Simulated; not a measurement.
Method: DFT PBE, scalar-relativistic, plane waves, PAW. All cells share a 420 eV cutoff and Γ-centred k meshes spaced at most about 0.3 Å⁻¹ (about 0.25 or finer for metals, 2π included). Spin is collinear in cells that carry moments; the others ran without spin or lost their moments.

Each guess is relaxed in cell and atoms at zero pressure, on a coarse mesh first where it starts far from rest and then on a converged one. The steps can't lower the symmetry of the start, but it can rise. Energies are static (0 K, no zero-point motion).

Two unrelaxed guesses for Mg3ZrN:

A.

```xyz
5
Lattice="5.3738 0.0000 0.0000 0.0000 5.3738 0.0000 0.0000 0.0000 3.1926" Properties=species:S:1:pos:R:3 pbc="T T T"
Mg    0.0000    2.6869    0.0000
Mg    2.6869    0.0000    0.0000
Mg    2.6869    2.6869    0.0000
Zr    0.0000    0.0000    1.5963
N     2.6869    2.6869    1.5963
```

B.

```xyz
5
Lattice="4.7065 0.0000 0.0000 0.0000 4.7065 0.0000 0.0000 0.0000 4.7065" Properties=species:S:1:pos:R:3 pbc="T T T"
Mg    0.0000    2.3533    2.3533
Mg    2.3533    0.0000    2.3533
Mg    2.3533    2.3533    0.0000
Zr    2.3533    2.3533    2.3533
N     0.0000    0.0000    0.0000
```

Question: Where do they end, and which end is lower?

Answer: A ends lower, by 1.28 eV/atom. A: P4/mmm at 18.4 Å³/atom → P4/mmm at 21.4 Å³/atom; B: Pm-3m at 20.9 Å³/atom → Pm-3m (antiperovskite type) at 40.2 Å³/atom. Counting Mg or Zr atoms around N (for each partner element, those within 1.25 times its shortest distance or 1.15 times the sum of covalent radii, where it is the nearest in units of that sum or under 1.3; the shortest distance is added where it exceeds 1.18 times the sum of covalent radii), the end of A has N 2 and the end of B has N 12 from 4.1 Å. End of A. Conventional cell: a = 5.369 Å, c = 3.706 Å. Around Mg on a site of symmetry mmm lie 2 Mg at 2.68 Å, 4 N at 3.26 Å and 4 Zr at 3.26 Å; around Zr lie 8 Mg at 3.26 Å and 2 Zr at 3.71 Å; N has 2 Mg at 1.85 Å; 1 more site not described. End of B. Conventional cell: a = 5.858 Å. Around Mg lie 2 Zr at 2.93 Å, 4 N at 4.14 Å and 8 Mg at 4.14 Å; around Zr lie 6 Mg at 2.93 Å; N is surrounded by 12 Mg at 4.14 Å (long against covalent radii, as for large ions).

Ends held by symmetry can be saddle points. Neither end is the lowest form computed: that has space group P4/nmm (No. 129) and lies 1.37 eV/atom below the better end. Even the lowest of the cells shown lies +0.76 eV/atom against the elements. The magnetic state reached may not be the lowest. Some types were kept out of the candidates beforehand, so the set may lack a known form.
